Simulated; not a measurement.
# PdSb in the rocksalt structure

Computed with an electronic-structure code (plane waves, PAW, 420 eV cutoff): PBE, scalar-relativistic, no spin polarisation, Γ-centred 12×12×12 mesh, 0.05 eV Gaussian smearing. The datasets are the program's generated set soft_2.

```cif
data_structure
_symmetry_space_group_name_H-M 'P 1'
_symmetry_Int_Tables_number 1
_cell_length_a 3.9268
_cell_length_b 3.9268
_cell_length_c 3.9268
_cell_angle_alpha 60.000
_cell_angle_beta 60.000
_cell_angle_gamma 60.000
_cell_volume 42.82
loop_
_atom_site_label
_atom_site_type_symbol
_atom_site_fract_x
_atom_site_fract_y
_atom_site_fract_z
_atom_site_occupancy
Pd1 Pd 0.50000 0.50000 0.50000 1
Sb1 Sb 0.00000 0.00000 0.00000 1
```

This is a trial structure; measured cells of the compound in the Crystallography Open Database are in space group P63/mmc.

Question: Which orbitals carry the states at the Fermi level, and how many states are there?

Answer: Within 0.1 eV of it: Sb 5p 66 %, Pd 4d 28 % (shares among the projected shells; no valence p shell of Pd is among them). The density of states at the Fermi level is about 1.1 states/eV per cell, averaged over 0.3 eV.

Density of states (tetrahedra, averaged over 0.4 eV; states/eV per cell of 2 atoms; energy in eV from the Fermi level; projections on Löwdin-orthogonalised atomic orbitals, summed over sites):

| E | total | Pd 4d | Sb 5p | Sb 5s |
| --- | --- | --- | --- | --- |
| -6.05 | 0.0 | 0.0 | 0.0 | 0.0 |
| -5.65 | 0.3 | 0.1 | 0.2 | 0.0 |
| -5.25 | 0.7 | 0.2 | 0.5 | 0.0 |
| -4.85 | 1.6 | 0.6 | 0.9 | 0.0 |
| -4.45 | 1.5 | 0.6 | 0.9 | 0.0 |
| -4.05 | 4.9 | 3.3 | 1.5 | 0.0 |
| -3.65 | 4.0 | 3.2 | 0.8 | 0.0 |
| -3.25 | 1.7 | 1.5 | 0.2 | 0.0 |
| -2.85 | 2.4 | 2.3 | 0.1 | 0.0 |
| -2.45 | 7.1 | 6.8 | 0.2 | 0.1 |
| -2.05 | 0.8 | 0.7 | 0.1 | 0.0 |
| -1.65 | 2.6 | 1.6 | 0.8 | 0.1 |
| -1.25 | 1.5 | 0.7 | 0.6 | 0.1 |
| -0.85 | 1.4 | 0.5 | 0.7 | 0.1 |
| -0.45 | 1.2 | 0.4 | 0.7 | 0.1 |
| -0.05 | 1.1 | 0.3 | 0.7 | 0.1 |
| 0.35 | 1.1 | 0.3 | 0.7 | 0.0 |
| 0.75 | 1.0 | 0.2 | 0.7 | 0.0 |
| 1.15 | 1.0 | 0.2 | 0.7 | 0.0 |
| 1.55 | 0.9 | 0.2 | 0.7 | 0.0 |
| 1.95 | 0.8 | 0.1 | 0.6 | 0.0 |
| 2.35 | 0.8 | 0.1 | 0.5 | 0.0 |
| 2.75 | 0.7 | 0.1 | 0.5 | 0.0 |
| 3.15 | 0.7 | 0.1 | 0.4 | 0.0 |
| 3.55 | 0.6 | 0.1 | 0.3 | 0.0 |
| 3.95 | 0.3 | 0.0 | 0.0 | 0.0 |

The calculation's cell holds 33 valence electrons, an odd number. Without magnetic order each band takes two, so one stays part-filled and the crystal must be a metal. (Only strong correlation, outside this picture, could make a Mott insulator of it.)

These numbers lack spin–orbit coupling. Spin polarisation wasn't tried.

Run time: the PBE single point behind this (2 atoms in its input) needed 11 s (wall time) on 2 threads of Arm Neoverse V2, with a peak memory of 0.39 GiB. The command was `dft run input.yaml --threads 2 --pin off --max-ram 2662MiB --backend cpu --events-out ev --progress --plain --runs-dir out`. The host was shared, and the program was a development build.
